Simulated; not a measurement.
Cu Kα1 powder pattern (kinematic, no thermal factors).
| 2θ (°) | relative intensity |
| --- | --- |
| 11.51 | 1 |
| 12.81 | 7 |
| 15.00 | 100 |
| 16.88 | 3 |
| 17.75 | 1 |
| 18.66 | 1 |
| 21.61 | 5 |
| 23.12 | 4 |
| 23.13 | 2 |
| 23.49 | 2 |
| 25.54 | 23 |
| 25.78 | 26 |
| 26.04 | 27 |
| 27.85 | 4 |
| 28.76 | 1 |
| 32.27 | 52 |
| 32.38 | 3 |
| 32.46 | 47 |
| 32.69 | 49 |
| 33.36 | 1 |
| 34.14 | 1 |
| 35.01 | 2 |
| 35.66 | 1 |
| 35.77 | 13 |
| 35.95 | 10 |
| 36.11 | 8 |
| 38.26 | 1 |
| 40.38 | 2 |
| 41.98 | 1 |
| 43.89 | 7 |
| 44.03 | 5 |
| 44.08 | 15 |
| 44.23 | 6 |
| 44.55 | 15 |
| 44.92 | 3 |
| 45.00 | 14 |
| 46.10 | 5 |
| 46.82 | 4 |
| 46.82 | 6 |
| 47.26 | 5 |
| 47.28 | 4 |
| 47.45 | 1 |
| 47.69 | 4 |
| 47.71 | 3 |
| 48.02 | 2 |
| 48.06 | 1 |
| 48.41 | 14 |
| 48.56 | 15 |
| 48.62 | 1 |
| 48.67 | 14 |
| 51.64 | 5 |
| 52.18 | 3 |
| 52.25 | 2 |
| 52.73 | 2 |
| 53.11 | 1 |
| 54.68 | 2 |
| 55.12 | 2 |
| 55.69 | 6 |
| 55.76 | 1 |
| 55.88 | 2 |
| 56.20 | 6 |
| 56.25 | 2 |
| 56.51 | 1 |
| 56.70 | 6 |
| 57.54 | 1 |
| 58.00 | 2 |
| 58.19 | 2 |
| 58.49 | 2 |
| 58.53 | 1 |
| 59.05 | 2 |
| 60.00 | 1 |
| 60.36 | 1 |
| 62.94 | 7 |
| 63.39 | 2 |
| 63.52 | 2 |
| 63.60 | 2 |
| 63.98 | 2 |
| 64.45 | 1 |
| 64.89 | 1 |
| 65.68 | 2 |
| 65.69 | 1 |
| 65.82 | 1 |
| 66.02 | 1 |
| 66.07 | 2 |
| 66.42 | 2 |
| 67.52 | 4 |
| 67.97 | 3 |
| 68.44 | 1 |
| 68.50 | 3 |
| 70.40 | 1 |
| 70.65 | 1 |
| 71.34 | 1 |
| 71.90 | 1 |
| 73.49 | 2 |
| 73.81 | 1 |
| 74.05 | 2 |
| 74.76 | 2 |
| 74.80 | 1 |
| 74.92 | 1 |
| 75.31 | 2 |
| 75.52 | 1 |
| 76.11 | 1 |
| 76.96 | 2 |
| 80.02 | 2 |
| 80.03 | 3 |
| 80.33 | 2 |
| 80.39 | 2 |
| 80.64 | 2 |
| 80.72 | 2 |
| 81.09 | 1 |
| 84.45 | 1 |
| 84.70 | 1 |
| 85.29 | 1 |
| 85.34 | 1 |
| 85.56 | 1 |
| 86.49 | 1 |

The pattern is computed from a structure relaxed with DFT PBE+D3(BJ), scalar-relativistic, plane waves, PAW. No spin polarisation. Its elements are Cl, Ge.

**Question.** Give the structure.

**Answer.** GeCl2.
Space group P-1 (No. 2). a = 6.361 Å, b = 7.043 Å, c = 8.130 Å, α = 88.70°, β = 71.07°, γ = 78.97°
```tsv
atom	site	symmetry	x	y	z
Ge	2i	1	0.9828	0.2839	0.3636
Ge	2i	1	0.9860	0.2395	0.8693
Cl	2i	1	0.7491	0.1829	0.1782
Cl	2i	1	0.7414	0.1374	0.7428
Cl	2i	1	0.7454	0.5997	0.4501
Cl	2i	1	0.7689	0.5878	0.8982
```

A pattern alone doesn't exclude other cells with like lines; this is the one computed.

The structure comes from a generated guess; another structure or a mixture of phases may lie lower.

Wall times with 12 atoms in the input, where recorded: PBE+D3(BJ) single point, 1.7 min; PBE+D3(BJ) cell relaxation, 1.9 min. They ran on 4 threads of Arm Neoverse V1. Launch command: `dft run input.yaml --threads 4 --pin off --max-ram 8192MiB --backend cpu --events-out ev --progress --plain --runs-dir out`. Each time covers all that its run computed. The hosts were shared, so the times are rough. The program was a development build.
